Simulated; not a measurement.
## 4 guesses for SrFeTe2 and where they end

Theory: DFT PBE, scalar-relativistic, plane waves, PAW. Settings: cutoff 420 eV, Γ-centred meshes spaced at most about 0.3 Å⁻¹, and about 0.25 Å⁻¹ or finer for metals (2π included), Gaussian smearing. Collinear spin in cells that started with moments and kept them past the coarse steps, no spin elsewhere.

Each guess was relaxed in cell and atoms at zero pressure, within the symmetry of its start. These are static total energies at zero pressure. Coordination counts Te atoms around Fe and Sr (those within 1.25 times the shortest such distance or 1.15 times the sum of covalent radii; the shortest distance is added where it is long for a bond).

```
guess     made from  start group  V start (Å³/atom)  end group  V end (Å³/atom)  coordination at the end  gap on mesh (eV)  largest moment (μB)  E over the lowest end (meV/atom)
    1   random cell       I4/mmm               29.0     I4/mmm             33.4               Sr 4, Fe 4                 0                  3.2                               556
    2  CoNiTe2 type        P-3m1               22.4      P-3m1             29.3               Sr 6, Fe 6                 0                  3.4                                 0
    3   Na2LiN type       P6/mmm               25.8     P6/mmm             32.0   Sr 12 from 4.0 Å, Fe 6                 0                  2.4                               771
    4  Mn2SbTe type        P-6m2               28.3          ?                ?                        ?                 ?                    ?                                 ?
```

Guess 4 as it starts:

```cif
data_structure
_symmetry_space_group_name_H-M 'P-6m2'
_symmetry_Int_Tables_number 187
_cell_length_a 4.4500
_cell_length_b 4.4500
_cell_length_c 6.6065
_cell_angle_alpha 90.000
_cell_angle_beta 90.000
_cell_angle_gamma 120.000
_cell_volume 113.30
loop_
_atom_site_label
_atom_site_type_symbol
_atom_site_symmetry_multiplicity
_atom_site_Wyckoff_symbol
_atom_site_fract_x
_atom_site_fract_y
_atom_site_fract_z
_atom_site_occupancy
Sr1 Sr 1 b 0.00000 0.00000 0.50000 1
Fe1 Fe 1 c 0.33333 0.66667 0.00000 1
Te1 Te 2 i 0.66667 0.33333 0.24273 1
```

Task: Predict the end of this guess and its energy over the lowest end.

Result: It ends in space group P-6m2 (No. 187), with a = 4.165 Å, c = 7.866 Å, 29.5 Å³/atom and no gap; its coordination is Sr 6, Fe 6, with moments up to 3.4 μB. It lies 180 meV/atom over the lowest end, above guess 2 and below guess 1. Counting Te atoms around Fe and Sr, this end and the lowest (guess 2) both have Sr 6, Fe 6.

```cif
data_structure
_symmetry_space_group_name_H-M 'P 1'
_symmetry_Int_Tables_number 1
_cell_length_a 4.1646
_cell_length_b 4.1646
_cell_length_c 7.8656
_cell_angle_alpha 90.000
_cell_angle_beta 90.000
_cell_angle_gamma 120.000
_cell_volume 118.14
loop_
_atom_site_label
_atom_site_type_symbol
_atom_site_fract_x
_atom_site_fract_y
_atom_site_fract_z
_atom_site_occupancy
Sr1 Sr 0.33333 0.66667 0.50000 1
Fe1 Fe 0.66667 0.33333 0.00000 1
Te1 Te 0.00000 0.00000 0.21314 1
Te2 Te 0.00000 0.00000 0.78686 1
```

Formation energies are uncorrected and refer to the elements' standard structures at the same level.

Task: Is the lowest end bound against the elements?

Result: Yes: its formation energy is −0.59 eV/atom. It lies below the elements, which doesn't yet make it stable against other compounds or structures.

Spin–orbit coupling, which can matter for Te, is left out. The reference form of Te is held partly by dispersion forces, which this level lacks. The magnetic state reached may not be the lowest. Cells relaxed within their symmetry can be saddle points. A lower structure may well exist outside this small set. Some types were kept out of the candidates beforehand, so the set may lack a known form.

Cost: 4 of the runs behind this (PBE cell relaxation; inputs of 4 atoms) needed 3.3 to 7.5 min of wall time each, on one thread of Arm Neoverse V2. Launch command: `dft run input.yaml --threads 1 --pin off --max-ram 2560MiB --backend cpu --events-out ev --progress --plain --runs-dir out`. The hosts were shared, so the times are rough. The program was a development build.
